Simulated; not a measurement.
# Structure optimisation: chromium, fcc

Theory: DFT, RPBE, plane waves (420 eV) with PAW, scalar-relativistic. (PAW data from PBE, frozen cores regenerated.)

k-point mesh 12×12×9, Fermi-Dirac smearing 0.05 eV, starting moments 1.50, -1.50 μB. Cell and atoms relax.

Starting structure:

```yaml
crystal:
  lattice:
    - [2.5692628132, 0.0, 0.0]
    - [0.0, 2.5692628132, 0.0]
    - [0.0, 0.0, 3.6334863158]
  atoms:
    - { symbol: Cr, position: [0.0, 0.0, 0.0], spin: 1.5 }
    - { symbol: Cr, position: [0.5, 0.5, 0.5], spin: -1.5 }
hamiltonian:
  xc: rpbe
  pseudopotentials:
    kind: paw
    paw:
      Cr: "pseudopotentials/Cr.paw"
basis:
  ecutwfc: 420
  fft_grid_basis: typed
kpoints:
  mp_grid: { grid: [12, 12, 9], shift: [0, 0, 0] }
magnetization:
  spin_polarized: true
scf:
  occupations: { method: fermi_dirac, width: 0.05 }
relax:
  max_steps: 60
  f_tol: 0.01
  cell: {}
```

Question: What cell does the relaxation end in?

Answer: Im-3m (spin ignored) with a = 2.905 Å; 12.26 Å³ per atom against 11.99 at the start (2.2 %).

The cell has left the fcc structure type; it ends in Im-3m.

Question: How much energy does the relaxation gain?

Answer: 416.5 meV per atom.

Path of the relaxation (the plane waves are chosen anew near the end, which can shift the energy a little):

```json
{"step": "0", "E − E(final) (meV/atom)": "416.54", "V (Å³/atom)": "11.993", "P (GPa)": "2.82", "max force (eV/Å)": "0.000"}
{"step": "1", "E − E(final) (meV/atom)": "415.34", "V (Å³/atom)": "12.119", "P (GPa)": "0.40", "max force (eV/Å)": "0.000"}
{"step": "2", "E − E(final) (meV/atom)": "415.22", "V (Å³/atom)": "12.143", "P (GPa)": "-0.06", "max force (eV/Å)": "0.000"}
{"step": "3", "E − E(final) (meV/atom)": "414.79", "V (Å³/atom)": "12.148", "P (GPa)": "-0.14", "max force (eV/Å)": "0.000"}
{"step": "4", "E − E(final) (meV/atom)": "408.30", "V (Å³/atom)": "12.167", "P (GPa)": "-0.59", "max force (eV/Å)": "0.000"}
{"step": "5", "E − E(final) (meV/atom)": "381.58", "V (Å³/atom)": "12.178", "P (GPa)": "-1.27", "max force (eV/Å)": "0.000"}
{"step": "6", "E − E(final) (meV/atom)": "281.12", "V (Å³/atom)": "12.149", "P (GPa)": "-2.46", "max force (eV/Å)": "0.000"}
{"step": "7", "E − E(final) (meV/atom)": "140.28", "V (Å³/atom)": "11.935", "P (GPa)": "5.08", "max force (eV/Å)": "0.000"}
{"step": "8", "E − E(final) (meV/atom)": "25.57", "V (Å³/atom)": "11.969", "P (GPa)": "2.36", "max force (eV/Å)": "0.000"}
{"step": "9", "E − E(final) (meV/atom)": "16.79", "V (Å³/atom)": "11.993", "P (GPa)": "1.01", "max force (eV/Å)": "0.000"}
{"step": "10", "E − E(final) (meV/atom)": "14.78", "V (Å³/atom)": "12.065", "P (GPa)": "0.20", "max force (eV/Å)": "0.000"}
{"step": "11", "E − E(final) (meV/atom)": "14.78", "V (Å³/atom)": "12.076", "P (GPa)": "0.05", "max force (eV/Å)": "0.000"}
{"step": "12", "E − E(final) (meV/atom)": "14.78", "V (Å³/atom)": "12.079", "P (GPa)": "0.00", "max force (eV/Å)": "0.000"}
{"step": "13", "E − E(final) (meV/atom)": "1.76", "V (Å³/atom)": "12.079", "P (GPa)": "2.12", "max force (eV/Å)": "0.000"}
{"step": "14", "E − E(final) (meV/atom)": "0.72", "V (Å³/atom)": "12.171", "P (GPa)": "1.03", "max force (eV/Å)": "0.000"}
{"step": "15", "E − E(final) (meV/atom)": "0.16", "V (Å³/atom)": "12.220", "P (GPa)": "0.46", "max force (eV/Å)": "0.000"}
{"step": "16", "E − E(final) (meV/atom)": "0.13", "V (Å³/atom)": "12.262", "P (GPa)": "-0.01", "max force (eV/Å)": "0.000"}
{"step": "17", "E − E(final) (meV/atom)": "0.00", "V (Å³/atom)": "12.262", "P (GPa)": "-0.03", "max force (eV/Å)": "0.000"}
{"step": "18", "E − E(final) (meV/atom)": "0.00", "V (Å³/atom)": "12.258", "P (GPa)": "0.00", "max force (eV/Å)": "0.000"}
{"step": "19", "E − E(final) (meV/atom)": "0.00", "V (Å³/atom)": "12.258", "P (GPa)": "0.00", "max force (eV/Å)": "0.000"}
```

Question: Which magnetic state does it end in?

Answer: antiferromagnetic, largest moment 1.41 μB in the atomic sphere; moments -1.41, 1.41 μB.

Cost: the RPBE relaxation behind this (2 atoms in its input) took 98 s of wall time on 2 threads (processor not recorded). The program was a development build.
